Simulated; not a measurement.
# LaRh2 (Fd-3m): the equilibrium volume, part 2 of 2

At what volume is LaRh2 (Fd-3m) free of pressure? The start comes from a prototype table, not from a measured structure.

DFT PBEsol, scalar-relativistic, plane waves, PAW.

## (3) Full relaxation

Contents of input.yaml:

```yaml
crystal:
  lattice:
    - [0.0, 3.8014698971, 3.8014698971]
    - [3.8014698971, 0.0, 3.8014698971]
    - [3.8014698971, 3.8014698971, 0.0]
  atoms:
    - { symbol: La, position: [0.75, 0.75, 0.75] }
    - { symbol: La, position: [0.5, 0.5, 0.5] }
    - { symbol: Rh, position: [0.125, 0.125, 0.125] }
    - { symbol: Rh, position: [0.625, 0.125, 0.125] }
    - { symbol: Rh, position: [0.125, 0.625, 0.125] }
    - { symbol: Rh, position: [0.125, 0.125, 0.625] }
basis:
  ecutwfc: 420
kpoints:
  mp_grid: { grid: [8, 8, 8] }
hamiltonian:
  xc: pbesol
scf:
  occupations: { method: gaussian, width: 0.05 }
output:
  forces: true
  stress: true
  eigenvalues: true
relax:
  adjacent_minimum: "off"
  f_tol: 0.01
  max_steps: 50
  cell: { stress_tol: 0.1 }
```

Run with:

```
$ dft run input.yaml --threads 8 --pin off --max-ram 14336MiB --backend cpu --events-out ev --progress --plain --runs-dir out
```

Standard output:

```text
Warning: RAYON_NUM_THREADS=8 ignored (pool sized by the plan → 8); use --threads N
Engine: dft, aarch64-unknown-linux-gnu
Pseudopotentials: kind: paw
Pseudopotential: La, paw, valence charge 11, recommended cutoff 420 eV (normal), La.paw
Pseudopotential: Rh, paw, valence charge 17, recommended cutoff 420 eV (normal), Rh.paw
Functional definition: PBEsol
  exchange = pbesol_x
  correlation = pbesol_c
Crystal: 6 atoms, lattice volume = 109.871 Å³
Basis set: ecut = 420 eV, 2109 PW (Γ), exchange–correlation on 72×72×72 points (8 copies of the dense FFT grid, shifted against one another)
Bands: 54, of which v1, the nominal top of the filled ones, is band 45 counted from 1 (44 counted from 0)
Symmetry: 48 space group operations
Space group: Fd-3m (ITA 227), of the structure as read, at distance tolerance 4.8e-5 Å
k-points: 29 of 512
Non-local potential: La, projectors of the file, l = 0: 3, l = 1: 2, l = 2: 2, l = 3: 3
Non-local potential: Rh, projectors of the file, l = 0: 3, l = 1: 2, l = 2: 2, l = 3: 1
PAW form: soft (Blöchl's): semilocal exchange-correlation on the pseudo side does not see the compensation charge
PAW frozen core: La, regenerated for the run's functional, and the local potential with it (the file was generated under x = pbe(κ = 0.804, μ = 0.2195149727645171), c = pbe(β = 0.06672455060314922))
PAW frozen core: Rh, regenerated for the run's functional, and the local potential with it (the file was generated under x = pbe(κ = 0.804, μ = 0.2195149727645171), c = pbe(β = 0.06672455060314922))
PAW one-centre angular grid: La, 590 points (default); XC on 64 Gauss nodes
PAW one-centre angular grid: Rh, 590 points (default); XC on 64 Gauss nodes
Initial density: superposition of atomic densities (neutral atoms: chi_scale 0, normalization atom), corrected by the library's trained network
Initial wavefunctions: pseudopotential atomic-orbital guess
Functional: x = pbesol(κ = 0.804, μ = 0.12345679012345678), c = pbesol(β = 0.046)
SCF iter   1: F=—  HF=-37681.561164 eV  |F-HF|=—  |Δ(HF+E_count)|=         —  Δρ=8.66e-3  dr2=9.28e-2  ethr=1.77e-3  ⟨swp⟩=7.0  Hψ=6209  notcnv=0  defer=2
preconditioner: auto → Resta (q_TF=auto, 2.639 Å⁻¹)  ε∞=14.4  [insulator: Δε(μ)=0.075 eV  Ē_g=7.101 eV  σ=0.050 eV  W_gap=0.54  n_scr=26 (ndim 8)  ℏωp=26.0 eV  f_vac=0.000  D(μ)=1.26/eV (n_scr^D=8)  ε∞_Penn≈14.4]
SCF iter   2: F=—  HF=-37681.548738 eV  |F-HF|=—  |Δ(HF+E_count)|=   1.24e-2  Δρ=3.10e-3  dr2=9.18e-3  ethr=1.03e-4  ⟨swp⟩=2.5  Hψ=3255  notcnv=0  defer=73
preconditioner: auto → Kerker (q_TF=auto, 2.639 Å⁻¹)  [metal: Δε(μ)=0.067 eV  Ē_g=7.121 eV  σ=0.050 eV  W_gap=0.50  n_scr=26 (ndim 8)  ℏωp=26.0 eV  f_vac=0.000  D(μ)=1.40/eV (n_scr^D=8)]
SCF iter   3: F=—  HF=-37681.547077 eV  |F-HF|=—  |Δ(HF+E_count)|=   1.66e-3  Δρ=8.23e-4  dr2=3.92e-4  ethr=1.02e-5  ⟨swp⟩=2.0  Hψ=2078  notcnv=0  defer=73
SCF iter   4: F=—  HF=-37681.547036 eV  |F-HF|=—  |Δ(HF+E_count)|=   4.05e-5  Δρ=3.05e-4  dr2=1.38e-4  ethr=4.35e-7  ⟨swp⟩=2.1  Hψ=2749  notcnv=0  defer=73
SCF iter   5: F=—  HF=-37681.547024 eV  |F-HF|=—  |Δ(HF+E_count)|=   1.26e-5  Δρ=1.05e-4  dr2=1.72e-5  ethr=1.53e-7  ⟨swp⟩=1.6  Hψ=1846  notcnv=0  defer=73
SCF iter   6: F=—  HF=-37681.547026 eV  |F-HF|=—  |Δ(HF+E_count)|=   1.73e-6  Δρ=1.07e-5  dr2=1.66e-7  ethr=1.91e-8  ⟨swp⟩=2.0  Hψ=1957  notcnv=0  defer=73
SCF iter   7: F=-37681.547026 eV  HF=-37681.547026 eV  |F-HF|=4.47e-9  |Δ(HF+E_count)|=   1.06e-8  Δρ=2.90e-6  dr2=7.38e-9  ethr=1.11e-10  ⟨swp⟩=13.0  Hψ=7188  notcnv=0
SCF 1 converged in 7 iterations: F = -37681.547026 eV  dr2 = 7.38e-9
relax step   1: F+E_penalty+E_count = -37681.54702557 eV  Δ(F+E_penalty+E_count) = +0.000e0 eV  max|allowed force component| = 1.590e-18 eV/Å  Δτ_max = 0.0000 Å  P = -1.463 GPa  Ω = 109.871 Å³  (7 SCF iters, dr2 threshold 1.00e-7 eV, accepted)
Crystal: 6 atoms, lattice volume = 107.449 Å³
Basis set: ecut = 420 eV, 2085 PW (Γ), exchange–correlation on 72×72×72 points (8 copies of the dense FFT grid, shifted against one another)
Initial density: handed on by an earlier stage of this run
Initial wavefunctions: those handed on with the density
iter 1 solved again at ethr=1.10e-4 eV; its pass at ethr=3.10e-3 eV (dr2=9.89e-2 eV) is discarded
SCF iter   1: F=—  HF=-37681.556768 eV  |F-HF|=—  |Δ(HF+E_count)|=         —  Δρ=6.15e-3  dr2=9.43e-2  ethr=1.10e-4  ⟨swp⟩=1.2  Hψ=7956  notcnv=0
preconditioner: auto → Resta (q_TF=auto, 2.649 Å⁻¹)  ε∞=14.5  [insulator: Δε(μ)=0.078 eV  Ē_g=7.175 eV  σ=0.050 eV  W_gap=0.56  n_scr=26 (ndim 8)  ℏωp=26.3 eV  f_vac=0.000  D(μ)=1.22/eV (n_scr^D=0)  ε∞_Penn≈14.5]
SCF iter   2: F=—  HF=-37681.545241 eV  |F-HF|=—  |Δ(HF+E_count)|=   1.15e-2  Δρ=1.65e-3  dr2=7.35e-3  ethr=1.05e-4  ⟨swp⟩=3.1  Hψ=2184  notcnv=0
preconditioner: auto → Kerker (q_TF=auto, 2.649 Å⁻¹)  [metal: Δε(μ)=0.067 eV  Ē_g=7.202 eV  σ=0.050 eV  W_gap=0.48  n_scr=26 (ndim 8)  ℏωp=26.3 eV  f_vac=0.000  D(μ)=1.29/eV (n_scr^D=8)]
SCF iter   3: F=—  HF=-37681.544340 eV  |F-HF|=—  |Δ(HF+E_count)|=   9.01e-4  Δρ=6.59e-4  dr2=4.80e-4  ethr=8.17e-6  ⟨swp⟩=2.1  Hψ=2671  notcnv=0
SCF iter   4: F=—  HF=-37681.544206 eV  |F-HF|=—  |Δ(HF+E_count)|=   1.34e-4  Δρ=1.64e-4  dr2=6.53e-5  ethr=5.33e-7  ⟨swp⟩=2.1  Hψ=2814  notcnv=0
SCF iter   5: F=—  HF=-37681.544199 eV  |F-HF|=—  |Δ(HF+E_count)|=   7.17e-6  Δρ=3.91e-5  dr2=1.67e-6  ethr=7.26e-8  ⟨swp⟩=2.0  Hψ=2124  notcnv=0
SCF iter   6: F=-37681.544199 eV  HF=-37681.544199 eV  |F-HF|=7.34e-8  |Δ(HF+E_count)|=   2.21e-7  Δρ=9.36e-6  dr2=1.13e-7  ethr=6.67e-10  ⟨swp⟩=8.6  Hψ=7362  notcnv=0
SCF 2 converged in 6 iterations: F = -37681.544199 eV  dr2 = 1.13e-7
relax step   2: F+E_penalty+E_count = -37681.54419902 eV  Δ(F+E_penalty+E_count) = +2.827e-3 eV  max|allowed force component| = 6.168e-18 eV/Å  Δτ_max = 0.0000 Å  P = +1.997 GPa  Ω = 107.449 Å³  energy of the carried Pulay correction = +6.701e-4 eV  (6 SCF iters, dr2 threshold 6.00e-7 eV, rejected (line search))
Crystal: 6 atoms, lattice volume = 108.834 Å³
iter 1 solved again at ethr=3.50e-5 eV; its pass at ethr=3.10e-3 eV (dr2=3.15e-2 eV) is discarded
SCF iter   1: F=—  HF=-37681.556514 eV  |F-HF|=—  |Δ(HF+E_count)|=         —  Δρ=3.60e-3  dr2=3.27e-2  ethr=3.50e-5  ⟨swp⟩=1.4  Hψ=7820  notcnv=0
preconditioner: auto → Kerker (q_TF=auto, 2.643 Å⁻¹)  [metal: Δε(μ)=0.056 eV  Ē_g=7.179 eV  σ=0.050 eV  W_gap=0.45  n_scr=26 (ndim 8)  ℏωp=26.2 eV  f_vac=0.000  D(μ)=1.69/eV (n_scr^D=14)]
SCF iter   2: F=—  HF=-37681.552734 eV  |F-HF|=—  |Δ(HF+E_count)|=   3.78e-3  Δρ=1.14e-3  dr2=3.95e-3  ethr=3.50e-5  ⟨swp⟩=2.2  Hψ=1921  notcnv=0
SCF iter   3: F=—  HF=-37681.552258 eV  |F-HF|=—  |Δ(HF+E_count)|=   4.75e-4  Δρ=4.05e-4  dr2=2.14e-4  ethr=4.39e-6  ⟨swp⟩=2.0  Hψ=2646  notcnv=0
SCF iter   4: F=—  HF=-37681.552197 eV  |F-HF|=—  |Δ(HF+E_count)|=   6.10e-5  Δρ=1.21e-4  dr2=3.53e-5  ethr=2.37e-7  ⟨swp⟩=2.2  Hψ=2816  notcnv=0
SCF iter   5: F=—  HF=-37681.552197 eV  |F-HF|=—  |Δ(HF+E_count)|=   5.96e-7  Δρ=3.00e-5  dr2=1.08e-6  ethr=3.92e-8  ⟨swp⟩=2.0  Hψ=2125  notcnv=0
SCF iter   6: F=—  HF=-37681.552197 eV  |F-HF|=—  |Δ(HF+E_count)|=   5.94e-8  Δρ=5.32e-6  dr2=3.82e-8  ethr=1.20e-9  ⟨swp⟩=2.0  Hψ=2727  notcnv=0
SCF iter   7: F=—  HF=-37681.552197 eV  |F-HF|=—  |Δ(HF+E_count)|=   3.95e-9  Δρ=8.40e-7  dr2=7.28e-10  ethr=4.25e-11  ⟨swp⟩=2.1  Hψ=2306  notcnv=0
SCF iter   8: F=-37681.552197 eV  HF=-37681.552197 eV  |F-HF|=1.24e-10  |Δ(HF+E_count)|=  2.18e-11  Δρ=3.47e-7  dr2=1.63e-10  ethr=1.00e-12  ⟨swp⟩=7.7  Hψ=7106  notcnv=0
SCF 3 converged in 8 iterations: F = -37681.552197 eV  dr2 = 1.63e-10
relax step   3: F+E_penalty+E_count = -37681.55219692 eV  Δ(F+E_penalty+E_count) = -5.171e-3 eV  max|allowed force component| = 1.373e-17 eV/Å  Δτ_max = 0.0000 Å  P = -0.034 GPa  Ω = 108.834 Å³  energy of the carried Pulay correction = +2.851e-4 eV  (8 SCF iters, accepted)
Initial wavefunctions: pseudopotential atomic-orbital guess (no wavefunctions were taken with the density)
iter 1 solved again at ethr=1.75e-6 eV; its pass at ethr=3.10e-3 eV (dr2=1.58e-3 eV) is discarded
SCF iter   1: F=—  HF=-37681.551933 eV  |F-HF|=—  |Δ(HF+E_count)|=         —  Δρ=1.25e-5  dr2=2.43e-8  ethr=1.75e-6  ⟨swp⟩=3.0  Hψ=10445  notcnv=0
eigensolver tolerance schedule: the retry pair's looser diagonalisation over-reported the residual by 64843.88 of it (diagonalisation noise at an unbounded share of the residual, at the tolerance the schedule requests for it); recorded, not acted on — ethr = c·dr2/N_el stays at c = 1.0e-1
preconditioner: auto → Kerker (q_TF=auto, 2.643 Å⁻¹)  [metal: Δε(μ)=0.064 eV  Ē_g=7.159 eV  σ=0.050 eV  W_gap=0.48  n_scr=26 (ndim 8)  ℏωp=26.2 eV  f_vac=0.000  D(μ)=1.45/eV (n_scr^D=8)]
SCF iter   2: F=—  HF=-37681.551940 eV  |F-HF|=—  |Δ(HF+E_count)|=   6.79e-6  Δρ=6.69e-6  dr2=6.65e-9  ethr=2.70e-11  ⟨swp⟩=4.0  Hψ=4402  notcnv=0
iter 3 did not close the SCF: its close was put off for the readings that it lacked (scf_convergence_deferred on its scf_iter line)
SCF iter   3: F=-37681.551940 eV  HF=-37681.551940 eV  |F-HF|=7.28e-11  |Δ(HF+E_count)|=   3.57e-9  Δρ=6.13e-7  dr2=5.21e-11  ethr=7.39e-12  ⟨swp⟩=2.0  Hψ=2860  notcnv=0
iter 4 did not close the SCF: its close was put off for the readings that it lacked (scf_convergence_deferred on its scf_iter line)
SCF iter   4: F=-37681.551940 eV  HF=-37681.551940 eV  |F-HF|=7.28e-12  |Δ(HF+E_count)|=  7.28e-11  Δρ=1.96e-7  dr2=7.69e-12  ethr=1.00e-12  ⟨swp⟩=1.0  Hψ=1567  notcnv=0
iter 5 did not close the SCF: its close was put off for the readings that it lacked (scf_convergence_deferred on its scf_iter line)
SCF iter   5: F=-37681.551940 eV  HF=-37681.551940 eV  |F-HF|=7.28e-12  |Δ(HF+E_count)|=    0.00e0  Δρ=5.77e-8  dr2=6.05e-13  ethr=1.00e-12  ⟨swp⟩=1.0  Hψ=1566  notcnv=0
iter 6 did not close the SCF: its close was put off for the readings that it lacked (scf_convergence_deferred on its scf_iter line)
SCF iter   6: F=-37681.551940 eV  HF=-37681.551940 eV  |F-HF|=0.00e0  |Δ(HF+E_count)|=  7.28e-12  Δρ=1.60e-8  dr2=6.91e-14  ethr=1.00e-12  ⟨swp⟩=1.0  Hψ=1566  notcnv=0
SCF iter   7: F=-37681.551940 eV  HF=-37681.551940 eV  |F-HF|=1.46e-11  |Δ(HF+E_count)|=  7.28e-12  Δρ=2.44e-9  dr2=3.03e-15  ethr=1.00e-12  ⟨swp⟩=4.3  Hψ=4269  notcnv=0
SCF 4 converged in 7 iterations: F = -37681.551940 eV  dr2 = 3.03e-15
relax step   4: F+E_penalty+E_count = -37681.55193972 eV  Δ(F+E_penalty+E_count) = +2.572e-4 eV  max|allowed force component| = 1.436e-17 eV/Å  Δτ_max = 0.0000 Å  P = -0.033 GPa  Ω = 108.834 Å³  stress off target by 3.34e-2 GPa  SCF on the basis re-selected at this cell (its energy is not comparable with the rows above)  (7 SCF iters)
basis re-selected at this cell: Δ(F+E_penalty+E_count) = +2.572e-4 eV, ΔP = +0.001 GPa vs the last step (what re-selecting the basis moved, of the pressure what is left beyond the Pulay correction that the steps carried, after the strain that the cell walked since its last selection, with what the two solves' SCF thresholds leave and, on support functions, any second-order correction that the steps lacked; it is no measure of the basis error at this ecutwfc). This SCF's stress stands 3.34e-2 GPa from its target on what of the cell is left free (relax.cell.stress_tol is 1.00e-1 GPa) and its largest allowed force component is 1.44e-17 eV/Å (relax.f_tol is 1.00e-2 eV/Å): within both
SCF converged after 7 iterations
Free energy (F): -37681.551940 eV
Harris-Foulkes:  -37681.551940 eV  (|F-HF|=1.46e-11)
Internal energy: -37681.550124 eV  (E = F + TS)
E sigma→0 (E₀):  -37681.551032 eV
Entropy (-TS):   -0.001816 eV (-0.303 meV/atom)
Fermi energy:    18.612836 eV
--- Per-component energies (eV) ---
  E_band       = -466.680856
  E_kinetic    = 2691.153197
  E_local      = -8886.327281  (includes V_loc(G=0)·N_el)
  E_nonlocal   = 1627.757719
  E_hartree    = 3368.290025
  E_xc         = -1163.741385
  E_vxc        = -1412.501790  (∫ρ·V_xc dr)
  E_paw        = -24757.473539  (= ΣΔE_a)
  E_vpaw       = -1223.346043  (= ΣTr[D̂ρ^β])
  E_aug_tail   = 0.003289  (compensation charges beyond the density's cutoff)
  E_ewald      = -10562.655966
  E_core_change = 1.443818  (= ΣΔE_core)
  E_smearing   = -0.001816  (= −TS)
  E_closure    = 0.000000  (closes the sum)
  Σ components = -37681.551940   (vs F -37681.551940, Δ=0.00e0)
--- Forces (eV/Å), atoms counted from 1 ---
  atom   1  La    -0.00000000    -0.00000000    -0.00000000
  atom   2  La     0.00000000     0.00000000     0.00000000
  atom   3  Rh     0.00000000    -0.00000000     0.00000000
  atom   4  Rh     0.00000000    -0.00000000    -0.00000000
  atom   5  Rh     0.00000000    -0.00000000    -0.00000000
  atom   6  Rh     0.00000000    -0.00000000     0.00000000
  max |Σ_I F_I| component: 5.78e-19 eV/Å
--- Stress (GPa, compression-positive) ---
       -0.033359       0.000000       0.000000
        0.000000      -0.033359       0.000000
        0.000000       0.000000      -0.033359
  P = ⅓ Tr σ = -0.0334 GPa (-0.334 kbar)
--- Band table (eV; the first three rows and the last of 29) ---
  k-point 0: bands = ["-59.3692", "-59.2890", "-59.2890", "-59.2890", "-27.7714", "-27.4107", "-27.4107", "-27.4107", "-27.2855", "-27.2855", "-27.0599", "-27.0599", "-27.0599", "-27.0597", "-27.0597", "-27.0597", "-13.5460", "-12.9792", "2.2003", "2.2003", "2.2003", "3.2952", "3.2952", "3.2952", "12.3817", "14.0125", "14.0125", "14.0125", "14.0543", "15.0546", "15.0546", "15.9941", "15.9941", "15.9941", "17.6790", "17.6790", "17.6790", "17.7744", "17.7744", "17.8529", "17.8529", "17.8529", "17.9295", "17.9295", "19.8342", "19.8342", "19.8342", "20.0285", "20.0285", "20.0285", "20.3651", "21.0623", "21.0654", "21.0654"]
  k-point 1: bands = ["-59.3669", "-59.2912", "-59.2890", "-59.2890", "-27.7560", "-27.4078", "-27.4038", "-27.4038", "-27.2819", "-27.2819", "-27.0795", "-27.0708", "-27.0708", "-27.0599", "-27.0597", "-27.0597", "-13.5295", "-12.9963", "2.1874", "2.1874", "2.2126", "3.2728", "3.3149", "3.3149", "12.5339", "14.0858", "14.0886", "14.0886", "14.2393", "15.1017", "15.1017", "15.8478", "15.8789", "15.8789", "17.3831", "17.3831", "17.5596", "17.7176", "17.7176", "17.8228", "17.8996", "17.8996", "18.3108", "18.3108", "19.3739", "19.3739", "19.4131", "19.8081", "20.0283", "20.3641", "20.3641", "20.9819", "20.9819", "21.0880"]
  k-point 2: bands = ["-59.3608", "-59.2974", "-59.2890", "-59.2890", "-27.7159", "-27.3971", "-27.3872", "-27.3872", "-27.2686", "-27.2686", "-27.1336", "-27.1017", "-27.1017", "-27.0599", "-27.0597", "-27.0597", "-13.4849", "-13.0422", "2.1585", "2.1585", "2.2094", "3.2644", "3.3600", "3.3600", "12.9135", "14.2708", "14.2807", "14.2807", "14.7321", "15.2497", "15.2497", "15.4988", "15.6965", "15.6965", "17.1748", "17.1748", "17.1794", "17.4313", "17.4313", "17.7531", "17.8674", "17.8674", "18.3278", "18.3278", "18.4088", "19.3832", "19.4770", "19.4770", "20.0281", "20.3550", "20.3550", "21.0870", "21.1552", "21.1552"]
  k-point 28: bands = ["-59.3292", "-59.3292", "-59.2890", "-59.2890", "-27.5150", "-27.5150", "-27.3081", "-27.3081", "-27.2346", "-27.2346", "-27.2063", "-27.2063", "-27.1081", "-27.1081", "-27.1048", "-27.1048", "-13.2648", "-13.2648", "1.9454", "1.9454", "2.7621", "2.7621", "3.5976", "3.5976", "14.4296", "14.4296", "15.0120", "15.0120", "15.1633", "15.1633", "15.3007", "15.3007", "16.0394", "16.0394", "16.1612", "16.1612", "16.6165", "16.6165", "16.7083", "16.7083", "17.5404", "17.5404", "17.7249", "17.7249", "18.4653", "18.4653", "20.0990", "20.0990", "20.7513", "20.7513", "20.7938", "20.7938", "21.2536", "21.2536"]
--- Relaxed structure (3 steps of the walk, 2 accepted, 1 SCFs on fresh bases) ---
  F+E_penalty+E_count = -37681.55193972 eV   max|allowed force component| = 1.436e-17 eV/Å   (the final SCF, on the basis selected at the relaxed cell)
  cell:  # Å, volume = 108.8339 Å³
    - [-1.019074406579118e-34, 3.789467014719487, 3.789467014719487]
    - [3.789467014719487, -1.5286116098686772e-34, 3.789467014719487]
    - [3.789467014719487, 3.789467014719487, -2.547686016447795e-35]
  atoms:
    - { symbol: La, position: [0.7499999999999999, 0.7499999999999999, 0.7499999999999999] }
    - { symbol: La, position: [0.49999999999999994, 0.49999999999999994, 0.49999999999999994] }
    - { symbol: Rh, position: [0.12499999999999999, 0.12499999999999999, 0.12499999999999999] }
    - { symbol: Rh, position: [0.6249999999999999, 0.125, 0.125] }
    - { symbol: Rh, position: [0.125, 0.6249999999999999, 0.125] }
    - { symbol: Rh, position: [0.12499999999999999, 0.12499999999999999, 0.6249999999999999] }
```

It took 6.4 s on 8 threads of Arm Neoverse V2, shared host; peak memory 0.69 GiB.

The steps of the relaxation:

| step | energy from step 1 (meV/atom) | largest force component (eV/Å) | pressure (GPa) | volume (Å³/atom) |
| --- | --- | --- | --- | --- |
| 1 | 0.0 | 0.000 | -1.46 | 18.312 |
| 2 | 0.5 | 0.000 | 2.00 | 17.908 |
| 3 | -0.9 | 0.000 | -0.03 | 18.139 |
| 4 | -0.8 | 0.000 | -0.03 | 18.139 |

Step 1 is the start. Step 2 was tried and not accepted. Step 4 repeats the geometry before it on a plane-wave basis chosen anew for the final cell, which leaves the energy as it was. The run keeps the 48 symmetry operations that it found, so it can't reach a distortion that breaks them.

Read off: volume 18.139 Å³/atom, pressure -0.03 GPa, no gap.

## (4) The cell, before and after

How the cell compares, before and after:

| cell as typed | before | after | change |
| --- | --- | --- | --- |
| a (Å) | 5.376 | 5.359 | -0.3 % |
| b (Å) | 5.376 | 5.359 | -0.3 % |
| c (Å) | 5.376 | 5.359 | -0.3 % |
| volume (Å³/atom) | 18.312 | 18.139 | -0.9 % |
| shortest distance (Å) | 2.688 | 2.680 | -0.3 % |
| space group | Fd-3m | Fd-3m | same |

## (5) Results

What follows sums up all 2 parts. Changes of volume or cell count from the first structure of part 1.

| quantity | value |
| --- | --- |
| volume | 18.139 Å³/atom |
| pressure | -0.03 GPa |
| conventional cell | a = 7.579 Å, b = 7.579 Å, c = 7.579 Å, α = 90.00°, β = 90.00°, γ = 90.00° |
| gap on the mesh | none (metal) |

What this shows: Over the 2 runs shown the cell moved from 18.31 to 18.14 Å³/atom, a change of -0.9 %, where the pressure is zero within 0.03 GPa.
